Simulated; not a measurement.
The calculation used an electronic-structure code, DFT PBE, scalar-relativistic, plane waves, PAW. Settings: cutoff 420 eV, Γ-centred meshes spaced at most about 0.3 Å⁻¹, and about 0.25 Å⁻¹ or finer for metals (2π included), Gaussian smearing. Collinear spin in cells that started with moments and kept them past the coarse steps, no spin elsewhere.

All energies are static (0 K, no zero-point motion).

Two forms of Na2C3 were relaxed alike.

1. (site moments C 0.3 (×2) μB)

```
Na C
1.0
     3.93363   -2.16839    0.00000
     3.93363    2.16839    0.00000
    -3.42835    0.00000    5.51950
Na C
2 3
Direct
  0.73731 0.73731 0.19135
  0.26269 0.26269 0.80865
  0.50000 0.50000 0.50000
  0.54791 0.54791 0.72721
  0.45209 0.45209 0.27279
```

2. (site moments C 0.3 (×2) μB)

```
Na C
1.0
     2.72245   -2.68654    0.00000
     2.72245    2.68654    0.00000
    -1.40628    0.00000    5.33986
Na C
2 3
Direct
  0.17662 0.17662 0.80145
  0.82338 0.82338 0.19855
  0.67126 0.67126 0.71690
  0.32874 0.32874 0.28310
  0.50000 0.50000 0.50000
```

**Question.** Which is lower in energy, and by how much?

**Answer.** Cell 2 is lower, by 10 meV/atom. Cell 1 has space group C2/m (No. 12), 18.8 Å³/atom and a gap of 0.17 eV on its mesh; cell 2 has space group C2/m (No. 12), 15.6 Å³/atom and no gap. Counting C atoms around Na (those within 1.25 times the shortest such distance or 1.15 times the sum of covalent radii, 1.27 where that leaves under three; a plus sign parts nearer from farther groups), cell 1 has Na 4+2 and cell 2 has Na 6+3. Cell 1 and cell 2 both hold C–C units of three or more atoms. The denser one is the lower, and pressure would at first widen the difference. Even the lower one lies +0.71 eV/atom against the reference forms of the elements (uncorrected), so neither is stable at this level. Both come from invented guesses.

The k mesh leaves some 4 meV/atom of noise in the energy of each metallic cell. Kohn–Sham gaps at this level usually fall short of measured ones. Another magnetic order may lie lower. Cells relaxed within their symmetry can be saddle points.

Cost: two of the runs behind this (PBE cell relaxation; inputs of 5 atoms) took 5.1 min of wall time each, on one thread of Intel Xeon at 2.5 GHz (Skylake/Cascade Lake). Launch command: `dft run input.yaml --threads 1 --pin off --max-ram 2560MiB --backend cpu --events-out ev --progress --plain --runs-dir out`. The hosts were shared with other jobs. The program was a development build.
